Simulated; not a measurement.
Computed with an electronic-structure code, DFT PBE, scalar-relativistic, plane waves, PAW. All cells share a 420 eV cutoff and Γ-centred k meshes spaced at most about 0.3 Å⁻¹ (about 0.25 or finer for metals, 2π included). No spin polarisation.

All energies are static (0 K, no zero-point motion).

Question: Order these relaxed structures of Ta3Si3N by energy, lowest first, with the energy over the lowest of them.
A.

```xyz
7
Lattice="4.6737 0.0000 0.0000 0.0000 3.4751 0.0000 -0.3340 0.0000 7.3858" Properties=species:S:1:pos:R:3 pbc="T T T"
Ta    2.1289    1.7376    6.2514
Ta   -0.1871    0.0000    5.2157
Ta    0.0959    1.7376    0.8367
Si    4.0020    0.0000    2.6354
Si    2.1230    0.0000    4.2525
Si    2.4452    1.7376    1.6511
N    -0.1856    1.7376    6.2384
```

B.

```xyz
7
Lattice="6.8582 0.0000 0.0000 -3.4291 5.9394 0.0000 0.0000 0.0000 2.7690" Properties=species:S:1:pos:R:3 pbc="T T T"
Ta    1.6930    0.0000    0.0000
Ta    2.5826    4.4732    0.0000
Ta   -0.8465    1.4661    0.0000
Si   -2.0129    3.4865    1.3845
Si    4.0258    0.0000    1.3845
Si    1.4162    2.4529    1.3845
N     0.0000    0.0000    1.3845
```

C.

```xyz
7
Lattice="3.2217 0.0000 0.0000 0.0000 3.2217 0.0000 0.0000 0.0000 9.4777" Properties=species:S:1:pos:R:3 pbc="T T T"
Ta    0.0000    0.0000    7.3422
Ta    0.0000    0.0000    2.1354
Ta    1.6108    1.6108    0.0000
Si    1.6108    1.6108    3.4412
Si    1.6108    1.6108    6.0365
Si    0.0000    0.0000    4.7388
N     0.0000    0.0000    0.0000
```

Answer: C (0 meV/atom), B (129 meV/atom), A (198 meV/atom). Forms: C P4/mmm; B P-62m; A Pm. Counting Si or Ta atoms around N (for each partner element, those within 1.25 times its shortest distance or 1.15 times the sum of covalent radii, where it is the nearest in units of that sum or under 1.3; a plus sign parts groups by distance over the sum of covalent radii): C has N 6; B has N 6; A has N 3+2. A holds Si–Si chains (shortest 2.48 Å) (bonds between like non-metal atoms; other contacts aren't counted). All come from invented guesses. The lowest form computed isn't among them: it has space group R3m (No. 160), 14.2 Å³/atom and lies 51 meV/atom below the best shown.

These runs have no spin–orbit coupling, which can matter for Ta. Cells relaxed within their symmetry can be saddle points. Some types were kept out of the candidates beforehand, so the set may lack a known form.
